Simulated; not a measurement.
Steps from a short run of molecular dynamics on a 1×1×1 supercell (3 atoms) of PtS2 (3R-MoS2 type), relaxed with r2SCAN+rVV10; forces from PBEsol, 4×4×4 mesh, Fermi-Dirac smearing of 0.052 eV, a Langevin thermostat at fixed volume, set at 600 K. Spin polarisation is off, nuclei are classical, and the run is far too short for thermal averages. The structure comes from a prototype and may be hypothetical.

Cell vectors in Å:
```
 1.7391  1.0041  5.0959
-1.7391  1.0041  5.0959
 0.0000 -2.0082  5.0959
```

Q: At 10 fs the positions in Å are
```
Pt   0.003   0.008  -0.034
S   -0.036  -0.050   6.515
S    0.058   0.006   3.712
```
What are the forces, and how far does the free energy (smearing included) lie above that of step 0, with the atoms on their sites?

A: 1.8 meV an atom; forces in eV/Å:
```
Pt   0.013  -0.026  -0.080
S    0.068   0.073   0.027
S   -0.081  -0.047   0.053
```

Q: At 12 fs the positions in Å are
```
Pt   0.005   0.009  -0.030
S   -0.043  -0.061   6.515
S    0.074   0.006   3.713
```
What are the forces, and how far does the free energy (smearing included) lie above that of step 0, with the atoms on their sites?

A: 2.9 meV an atom; forces in eV/Å:
```
Pt   0.025  -0.032  -0.090
S    0.081   0.093   0.044
S   -0.106  -0.062   0.046
```

Q: At 16 fs the positions in Å are
```
Pt   0.006   0.009  -0.021
S   -0.059  -0.085   6.516
S    0.101   0.012   3.712
```
What are the forces, and how far does the free energy (smearing included) lie above that of step 0, with the atoms on their sites?

A: 6.0 meV an atom; forces in eV/Å:
```
Pt   0.061  -0.044  -0.128
S    0.104   0.148   0.080
S   -0.164  -0.104   0.048
```

Timing: the PBEsol dynamics run behind this (3 atoms in its input) needed 13 s on 4 threads of Arm Neoverse V1, with a peak memory of 0.38 GiB. The command was `dft run input.yaml --threads 4 --pin off --max-ram 3686MiB --backend cpu --events-out ev --progress --plain --runs-dir out`. The host was shared, and the program was a development build.
